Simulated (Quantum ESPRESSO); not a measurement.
# ZrAs (P1) in Quantum ESPRESSO: convergence with density cutoff

Aim: find how far density cutoff must go before the results for ZrAs settle, at PBE. This setting moves, with any that are tied to it; all else stays.

Program: Quantum ESPRESSO 7.5. These are calculated values, not measurements. Logs are shortened: lines on timing, memory, paths and dates and some standing lists are left out, and cuts for length are marked.

### Step 1. The cell of the first run

The typed cell holds 2 atoms: a = 2.949 Å, b = 2.949 Å, c = 5.810 Å, α = 90.00°, β = 90.00°, γ = 120.00°.

The cell was built by a generator and needn't be a form met in nature.

The cell isn't the ideal one: atoms moved at random, drawn with an rms of 0.1 Å.

### Step 2. With density cutoff 144 Ry

File pw.in:

```
&CONTROL
  calculation = 'scf'
  prefix = 'pwscf'
  outdir = './tmp'
  pseudo_dir = './pseudo'
  tprnfor = .true.
  tstress = .true.
  disk_io = 'nowf'
/
&SYSTEM
  ibrav = 0
  nat = 2
  ntyp = 2
  ecutwfc = 36
  ecutrho = 144
  nbnd = 21
  occupations = 'smearing'
  smearing = 'fd'
  degauss = 0.00367493
/
&ELECTRONS
  conv_thr = 4d-10
  electron_maxstep = 120
  mixing_beta = 0.5
/
ATOMIC_SPECIES
Zr    91.2240 Zr.GGA_PBE-JTH.UPF
As    74.9216 As.GGA_PBE-JTH.UPF
CELL_PARAMETERS angstrom
   2.9485508000    0.0000000000    0.0000000000
  -1.4742754000    2.5535199000    0.0000000000
   0.0000000000    0.0000000000    5.8100822700
ATOMIC_POSITIONS crystal
Zr     0.0225950000    0.0148500000    0.3906690000
As     0.0265580000    0.0183390000    0.9705100000
K_POINTS automatic
10 10 5 0 0 0
```

Potentials or basis: JTH 2.0 PBE.

Started as:

```console
> OMP_NUM_THREADS=1 pw.x -in pw.in > pw.out
```

pw.out:

```text
This program is part of the open-source Quantum ESPRESSO suite
     for quantum simulation of materials; please cite
         "P. Giannozzi et al., J. Phys.:Condens. Matter 21 395502 (2009);
         "P. Giannozzi et al., J. Phys.:Condens. Matter 29 465901 (2017);
         "P. Giannozzi et al., J. Chem. Phys. 152 154105 (2020);
     in publications or presentations arising from this work. More details at

     file Zr.GGA_PBE-JTH.UPF: wavefunction(s)  5S 5P 4D 0D renormalized
     file As.GGA_PBE-JTH.UPF: wavefunction(s)  4S 0S 0P 3D 0D renormalized

     G-vector sticks info
     --------------------
     sticks:   dense  smooth     PW     G-vecs:    dense   smooth      PW
     Sum         313     313     91                 8657     8657    1505

     Using Slab Decomposition

     bravais-lattice index     =            0
     lattice parameter (alat)  =       5.5720  a.u.
     unit-cell volume          =     295.2071 (a.u.)^3
     number of atoms/cell      =            2
     number of atomic types    =            2
     number of electrons       =        27.00
     number of Kohn-Sham states=           21
     kinetic-energy cutoff     =      36.0000  Ry
     charge density cutoff     =     144.0000  Ry
     scf convergence threshold =      4.0E-10
     mixing beta               =       0.5000
     number of iterations used =            8  plain     mixing
     Exchange-correlation= SLA PW PBX PBC
                           (   1   4   3   4   0   0   0)

     celldm(1)=   5.571953  celldm(2)=   0.000000  celldm(3)=   0.000000
     celldm(4)=   0.000000  celldm(5)=   0.000000  celldm(6)=   0.000000

     crystal axes: (cart. coord. in units of alat)
               a(1) = (   1.000000   0.000000   0.000000 )
               a(2) = (  -0.500000   0.866025   0.000000 )
               a(3) = (   0.000000   0.000000   1.970487 )

     reciprocal axes: (cart. coord. in units 2 pi/alat)
               b(1) = (  1.000000  0.577350 -0.000000 )
               b(2) = (  0.000000  1.154701  0.000000 )
               b(3) = (  0.000000 -0.000000  0.507489 )

     PseudoPot. # 1 for Zr read from file:
     Zr.GGA_PBE-JTH.UPF
     Pseudo is Projector augmented-wave + core cor, Zval = 12.0
     Generated using ATOMPAW code
     Shape of augmentation charge: BESSEL
     Using radial grid of 1072 points,  6 beta functions with:
                l(1) =   0
                l(2) =   0
                l(3) =   1
                l(4) =   1
                l(5) =   2
                l(6) =   2
     Q(r) pseudized with 0 coefficients

     PseudoPot. # 2 for As read from file:
     As.GGA_PBE-JTH.UPF
     Pseudo is Projector augmented-wave + core cor, Zval = 15.0
     Generated using ATOMPAW code
     Shape of augmentation charge: BESSEL
     Using radial grid of 1057 points,  6 beta functions with:
                l(1) =   0
                l(2) =   0
                l(3) =   1
                l(4) =   1
                l(5) =   2
                l(6) =   2
     Q(r) pseudized with 0 coefficients

     atomic species   valence    mass     pseudopotential
     Zr               12.00    91.22400     Zr( 1.00)
     As               15.00    74.92160     As( 1.00)

     No symmetry found

   Cartesian axes

     site n.     atom                  positions (alat units)
         1        Zr     tau(   1) = (   0.0151700   0.0128605   0.7698084  )
         2        As     tau(   2) = (   0.0173885   0.0158820   1.9123777  )

     number of k points=   252  Fermi-Dirac smearing, width (Ry)=  0.0037

     Number of k-points >= 100: set verbosity='high' to print them.

     Dense  grid:     8657 G-vectors     FFT dimensions: (  24,  24,  45)

     Check: negative core charge=   -0.000024

     Initial potential from superposition of free atoms

     starting charge      26.9956, renormalised to      27.0000
     Starting wfcs are   36 randomized atomic wfcs

     Self-consistent Calculation

     iteration #  1     ecut=    36.00 Ry     beta= 0.50
     Davidson diagonalization with overlap
     ethr =  1.00E-02,  avg # of iterations =  5.7

     Threshold (ethr) on eigenvalues was too large:
     Diagonalizing with lowered threshold

     Davidson diagonalization with overlap
     ethr =  3.20E-04,  avg # of iterations =  2.3

     total energy              =    -663.87910905 Ry
     estimated scf accuracy    <       0.09020401 Ry

     iteration #  2     ecut=    36.00 Ry     beta= 0.50
     Davidson diagonalization with overlap
     ethr =  3.34E-04,  avg # of iterations =  2.9

     total energy              =    -663.88628013 Ry
     estimated scf accuracy    <       0.05687968 Ry

     iteration #  3     ecut=    36.00 Ry     beta= 0.50
     Davidson diagonalization with overlap
     ethr =  2.11E-04,  avg # of iterations =  2.0

     total energy              =    -663.89570404 Ry
     estimated scf accuracy    <       0.02941240 Ry

     iteration #  4     ecut=    36.00 Ry     beta= 0.50
     Davidson diagonalization with overlap
     ethr =  1.09E-04,  avg # of iterations =  1.4

     total energy              =    -663.90049821 Ry
     estimated scf accuracy    <       0.00841507 Ry

     iteration #  5     ecut=    36.00 Ry     beta= 0.50
     Davidson diagonalization with overlap
     ethr =  3.12E-05,  avg # of iterations =  2.0

     total energy              =    -663.90162192 Ry
     estimated scf accuracy    <       0.00014479 Ry

     iteration #  6     ecut=    36.00 Ry     beta= 0.50
     Davidson diagonalization with overlap
     ethr =  5.36E-07,  avg # of iterations =  4.2

     total energy              =    -663.90165722 Ry
     estimated scf accuracy    <       0.00001840 Ry

     iteration #  7     ecut=    36.00 Ry     beta= 0.50
     Davidson diagonalization with overlap
     ethr =  6.81E-08,  avg # of iterations =  2.0

     total energy              =    -663.90166121 Ry
     estimated scf accuracy    <       0.00000046 Ry

     iteration #  8     ecut=    36.00 Ry     beta= 0.50
     Davidson diagonalization with overlap
     ethr =  1.71E-09,  avg # of iterations =  4.4

     total energy              =    -663.90166151 Ry
     estimated scf accuracy    <       0.00000025 Ry

     iteration #  9     ecut=    36.00 Ry     beta= 0.50
     Davidson diagonalization with overlap
     ethr =  9.33E-10,  avg # of iterations =  2.0

     total energy              =    -663.90166157 Ry
     estimated scf accuracy    <       0.00000001 Ry

     iteration # 10     ecut=    36.00 Ry     beta= 0.50
     Davidson diagonalization with overlap
     ethr =  4.62E-11,  avg # of iterations =  2.0

     End of self-consistent calculation

     Number of k-points >= 100: set verbosity='high' to print the bands.

     the Fermi energy is    12.5338 ev

!    total energy              =    -663.90166157 Ry
     total all-electron energy =      -663.901662 Ry
     estimated scf accuracy    <          1.3E-10 Ry
     smearing contrib. (-TS)   =      -0.00183954 Ry
     internal energy E=F+TS    =    -663.89982203 Ry

     The total energy is F=E-TS. E is the sum of the following terms:
     one-electron contribution =    -192.36796295 Ry
     hartree contribution      =      87.63922324 Ry
     xc contribution           =     -36.11469935 Ry
     ewald contribution        =    -191.26231809 Ry
     one-center paw contrib.   =    -331.79406489 Ry

     convergence has been achieved in  10 iterations

     Forces acting on atoms (cartesian axes, Ry/au):

     atom    1 type  1   force =    -0.00053328   -0.00078428    0.12335978
     atom    2 type  2   force =     0.00053328    0.00078428   -0.12335978

     Total force =     0.174462     Total SCF correction =     0.000074

     Computing stress (Cartesian axis) and pressure

          total   stress  (Ry/bohr**3)                   (kbar)     P=      105.92
   0.00061386  -0.00000012  -0.00000994           90.30       -0.02       -1.46
  -0.00000012   0.00061370  -0.00001361           -0.02       90.28       -2.00
  -0.00000994  -0.00001361   0.00093258           -1.46       -2.00      137.19

=------------------------------------------------------------------------------=
   JOB DONE.
=------------------------------------------------------------------------------=
```

Run time: 50 s. Hardware: 1 thread of Intel Xeon 6975P-C (Granite Rapids), shared host; peak memory 0.15 GiB.

Results:

* Free energy: -9032.8423 eV
* Pressure: 10.6 GPa
* Largest force: 3.172 eV/Å
* Band gap on the k mesh: none (metal or under the smearing width)

### Step 3. With density cutoff 180 Ry

Edit pw.in of step 2 so:

```diff
@@ -14,3 +14,3 @@
   ecutwfc = 36
-  ecutrho = 144
+  ecutrho = 180
   nbnd = 21
```

Potentials or basis: JTH 2.0 PBE.

Started as:

```console
> OMP_NUM_THREADS=1 pw.x -in pw.in > pw.out
```

It took 51 s on 1 thread of Intel Xeon 6975P-C (Granite Rapids), shared host; peak memory 0.16 GiB.

Results:

```yaml
Free_energy: -9032.8395 eV
Pressure: 10.5 GPa
Largest_force: 3.170 eV/Å
Band_gap_on_the_k_mesh: none (metal or under the smearing width)
```

### Step 4. With density cutoff 216 Ry

Edit pw.in of step 3 so:

```diff
@@ -14,3 +14,3 @@
   ecutwfc = 36
-  ecutrho = 180
+  ecutrho = 216
   nbnd = 21
```

Started as:

```console
> OMP_NUM_THREADS=1 pw.x -in pw.in > pw.out
```

It took 52 s on 1 thread of Intel Xeon 6975P-C (Granite Rapids), shared host; peak memory 0.18 GiB.

Results:

| Quantity | Value |
| --- | --- |
| Free energy | -9032.8392 eV |
| Pressure | 10.5 GPa |
| Largest force | 3.169 eV/Å |
| Band gap on the k mesh | none (metal or under the smearing width) |

### Step 5. With density cutoff 252 Ry

Edit pw.in of step 4 so:

```diff
@@ -14,3 +14,3 @@
   ecutwfc = 36
-  ecutrho = 216
+  ecutrho = 252
   nbnd = 21
```

Started as:

```console
> OMP_NUM_THREADS=1 pw.x -in pw.in > pw.out
```

Run time: 53 s. Hardware: 1 thread of Intel Xeon 6975P-C (Granite Rapids), shared host; peak memory 0.2 GiB.

What came out:

* Free energy: -9032.8390 eV
* Pressure: 10.5 GPa
* Largest force: 3.168 eV/Å
* Band gap on the k mesh: none (metal or under the smearing width)

### Step 6. With density cutoff 288 Ry

Edit pw.in of step 5 so:

```diff
@@ -14,3 +14,3 @@
   ecutwfc = 36
-  ecutrho = 252
+  ecutrho = 288
   nbnd = 21
```

Potentials or basis: JTH 2.0 PBE.

Started as:

```console
> OMP_NUM_THREADS=1 pw.x -in pw.in > pw.out
```

Wall time 53 s (1 thread of Intel Xeon 6975P-C (Granite Rapids), shared host); peak memory 0.21 GiB.

The run converged. Its results:

- Free energy: -9032.8389 eV
- Pressure: 10.5 GPa
- Largest force: 3.168 eV/Å
- Band gap on the k mesh: none (metal or under the smearing width)

### Step 7. With density cutoff 360 Ry

Edit pw.in of step 6 so:

```diff
@@ -14,3 +14,3 @@
   ecutwfc = 36
-  ecutrho = 288
+  ecutrho = 360
   nbnd = 21
```

Started as:

```console
> OMP_NUM_THREADS=1 pw.x -in pw.in > pw.out
```

Run time: 54 s. Hardware: 1 thread of Intel Xeon 6975P-C (Granite Rapids), shared host; peak memory 0.24 GiB.

The run converged. Its results:

* Free energy: -9032.8387 eV
* Pressure: 10.5 GPa
* Largest force: 3.169 eV/Å
* Band gap on the k mesh: none (metal or under the smearing width)

### Step 8. With density cutoff 432 Ry

Edit pw.in of step 7 so:

```diff
@@ -14,3 +14,3 @@
   ecutwfc = 36
-  ecutrho = 360
+  ecutrho = 432
   nbnd = 21
```

Started as:

```console
> OMP_NUM_THREADS=1 pw.x -in pw.in > pw.out
```

It took 56 s on 1 thread of Intel Xeon 6975P-C (Granite Rapids), shared host; peak memory 0.28 GiB.

It converged, with:

| Item | Value |
| --- | --- |
| Free energy | -9032.8386 eV |
| Pressure | 10.5 GPa |
| Largest force | 3.170 eV/Å |
| Band gap on the k mesh | none (metal or under the smearing width) |

### Step 9. With density cutoff 576 Ry

Edit pw.in of step 8 so:

```diff
@@ -14,3 +14,3 @@
   ecutwfc = 36
-  ecutrho = 432
+  ecutrho = 576
   nbnd = 21
```

Potentials or basis: JTH 2.0 PBE.

Started as:

```console
> OMP_NUM_THREADS=1 pw.x -in pw.in > pw.out
```

Run time: 60 s. Hardware: 1 thread of Intel Xeon 6975P-C (Granite Rapids), shared host; peak memory 0.37 GiB.

It converged, with:

| Quantity | Value |
| --- | --- |
| Free energy | -9032.8385 eV |
| Pressure | 10.5 GPa |
| Largest force | 3.170 eV/Å |
| Band gap on the k mesh | none (metal or under the smearing width) |

### Step 10. Result

| density cutoff | energy less the tightest run, at zero smearing (meV/atom) | pressure (GPa) | largest force (eV/Å) | SCF cycles | CPU time (s) | peak memory (GiB) |
| --- | --- | --- | --- | --- | --- | --- |
| 144 Ry | -1.90 | 10.59 | 3.172 | 10 | 50 | 0.15 |
| 180 Ry | -0.51 | 10.52 | 3.170 | 10 | 51 | 0.16 |
| 216 Ry | -0.38 | 10.53 | 3.169 | 10 | 52 | 0.18 |
| 252 Ry | -0.24 | 10.53 | 3.168 | 10 | 53 | 0.2 |
| 288 Ry | -0.22 | 10.52 | 3.168 | 10 | 53 | 0.21 |
| 360 Ry | -0.10 | 10.52 | 3.169 | 10 | 54 | 0.24 |
| 432 Ry | -0.04 | 10.52 | 3.170 | 10 | 56 | 0.28 |
| 576 Ry | 0.00 | 10.52 | 3.170 | 10 | 60 | 0.37 |

Against the tightest run, the energy stays within 1 meV/atom from 180 Ry on; the pressure stays within 0.1 GPa from 144 Ry on; the largest force stays within 0.005 eV/Å from 144 Ry on. The tightest run that finished is the yardstick and may itself not be fully converged.

Caveats: the cutoff is low for these files, which shifts pressure and relaxed volume.
